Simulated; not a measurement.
A free-standing honeycomb monolayer of LaN: a single-point calculation (r2SCAN). The geometry is the r2SCAN minimum.

The input:
```yaml
crystal:
  lattice:
    - [4.039497919, 0.0, 0.0]
    - [-2.0197489595, 3.4983078164, 0.0]
    - [0.0, 0.0, 24.6]
  atoms:
    - { symbol: La, position: [0.3333333333, 0.6666666667, 0.3332256186] }
    - { symbol: "N", position: [0.6666666667, 0.3333333333, 0.3334410481] }
  periodic: [true, true, false]
kpoints:
  mp_grid: { grid: [12, 12, 1] }
  band_path:
    path: [[0.0, 0.0, 0.0], [0.5, 0.0, 0.0], [0.3333333333, 0.3333333333, 0.0]]
    npoints: 1
hamiltonian:
  xc: r2scan
scf:
  occupations: { method: fermi_dirac, width: 0.02 }
  n_extra_bands: 4
output:
  forces: true
  stress: true
  eigenvalues: true
```

Command: `dft run input.yaml --threads 2 --pin off --max-ram 20275MiB --backend cpu --events-out ev --progress --plain --runs-dir out`.

Task: It took 13 s on 2 threads of AMD EPYC 7R13 Processor (Zen 3) (shared host), load about 2.5 per core. What peak of host memory did it reach?

Result: About 1.3 GiB.

Main lines of the log:
```
Functional definition: r2SCAN
Crystal: 2 atoms, lattice volume = 347.633 Å³
Basis set: ecut = 500 eV, 8891 PW (Γ)
Bands: 12, of which v1, the nominal top of the filled ones, is band 8 counted from 1 (7 counted from 0)
Symmetry: 6 space group operations
Space group: P3m1 (ITA 156)
k-points: 19 of 144 (time reversal used)
Free energy (F): -6651.058792 eV
Internal energy: -6651.058029 eV  (E = F + TS)
E sigma→0 (E₀):  -6651.058410 eV
Entropy (-TS):   -0.000763 eV (-0.382 meV/atom)
Fermi energy:    -1.850275 eV
--- Forces (eV/Å), atoms counted from 1 ---
  atom   1  La      0.00000      0.00000      0.00103
  atom   2  N       0.00000      0.00000    -0.00100
--- 2D stress c σ (N/m, compression-positive) ---
        0.148056       0.000000       0.000000
        0.000000       0.148056       0.000000
        0.000000       0.000000       0.000000
  P = ½ c Tr σ = 0.1481 N/m
--- Band table (eV; the first three rows and the last of 19) ---
  k-point 0: bands = […, -17.9880, -17.9880, -15.1150, -4.7472, -4.7472, -3.4846, -1.8708, -0.4307 (-0.4369°), 0.2076, 0.5330]
  k-point 1: bands = […, -18.1751, -18.0052, -14.9115, -4.7575, -4.6378, -3.5484, -1.7794, -0.3600 (-0.3657°), 0.3005, 0.6311]
  k-point 2: bands = […, -18.5932, -18.0515, -14.4534, -4.7369, -4.3267, -3.7159, -1.5235 (-1.5235°), -0.1507 (-0.1552°), 0.5619, 0.8584]
  k-point 18: bands = […, -18.5517, -18.5068, -12.8274, -4.3142, -4.0778, -1.8542, -0.3580, -0.0507, 0.7998, 1.3561]
```

The rows of the band table are 0: (0, 0, 0) = Γ, 1: (0, 0.083, 0), 2: (0, 1/6, 0), 18: (1/3, 1/3, 0) = K.

bands.tsv, columns around the gap (it counts bands from 0):
```tsv
# k_distance	band_3	band_4	band_5	band_6	band_7	band_8	band_9	band_10	band_11
# fermi_ev = -1.850275
# [0, 0, 0] at k_distance = 0.000000
# [0.5, 0, 0] at k_distance = 0.898032
# [0.3333333333, 0.3333333333, 0] at k_distance = 1.416511
# levels_relative_to = fermi_ev
0.000	-16.138	-13.265	-2.897	-2.897	-1.634	-0.021	1.420	2.058	2.383
0.898	-16.383	-11.392	-2.470	-1.920	-0.904	1.951	2.357	2.717	3.090
1.417	-16.657	-10.977	-2.464	-2.228	-0.004	1.492	1.800	2.650	3.206
```
In order the rows are Γ, M, K.

r2SCAN gives no gap: the lowest nominally empty band dips 0.02 eV below the top of the last filled one (its bottom at Γ, the top at K), so the cell is a metal or semimetal at this level. Edges are sought over the mesh and the listed points. At this geometry r2SCAN finds +0.15 N/m, compression counted positive: its own equilibrium area is larger.

Values at 0 K without nuclear motion; spin polarisation is off, and the phase may be a hypothetical one.

The runs are scalar-relativistic, without spin-orbit coupling.
